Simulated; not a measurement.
# BF: before and after

Level of theory: DFT PBE, scalar-relativistic, plane waves, PAW. All cells share a 420 eV cutoff and Γ-centred k meshes spaced at most 0.3 Å⁻¹ (0.19 for metals, 2π included).

The start was the caesium chloride type (Pm-3m, No. 221), relaxed within its symmetry. A cell of 8 atoms (4 times the primitive one) was then disturbed at random, relaxed without symmetry and relaxed once more on a fine mesh. The k mesh leaves about 4 meV/atom of noise in metals. Weakly bound directions are ill-defined at this level, which has no dispersion term.

Before:

```
B F
1.0
     2.79328    0.00000    0.00000
     0.00000    2.79328    0.00000
     0.00000    0.00000    2.79328
B F
1 1
Direct
  0.00000 0.00000 0.00000
  0.50000 0.50000 0.50000
```

After:

Space group Cmcm (No. 63). a = 6.057 Å, b = 7.414 Å, c = 2.794 Å, α = 90.00°, β = 90.00°, γ = 90.00°
| atom | site | symmetry | x | y | z |
| --- | --- | --- | --- | --- | --- |
| B | 4c | m2m | 0.5000 | 0.9335 | 0.2500 |
| F | 4c | m2m | 0.5000 | 0.2452 | 0.7500 |

Problem. Is this a distortion of the same structure or a reconstruction, and what lowers the energy?

Solution. A reconstruction, from Pm-3m (No. 221) to Cmcm (No. 63). B–B bonds form, at 1.71 Å; B–F bonds form, at 1.32 Å.

Problem. What does it gain?

Solution. 2367 meV/atom, with the volume going from 10.90 to 15.69 Å³/atom. Against the elements the energy goes from 1.05 to -1.31 eV/atom.

Cost: 4 runs of about 11 core-minutes in all, on Intel Xeon Platinum 8581C (Emerald Rapids) (shared hosts).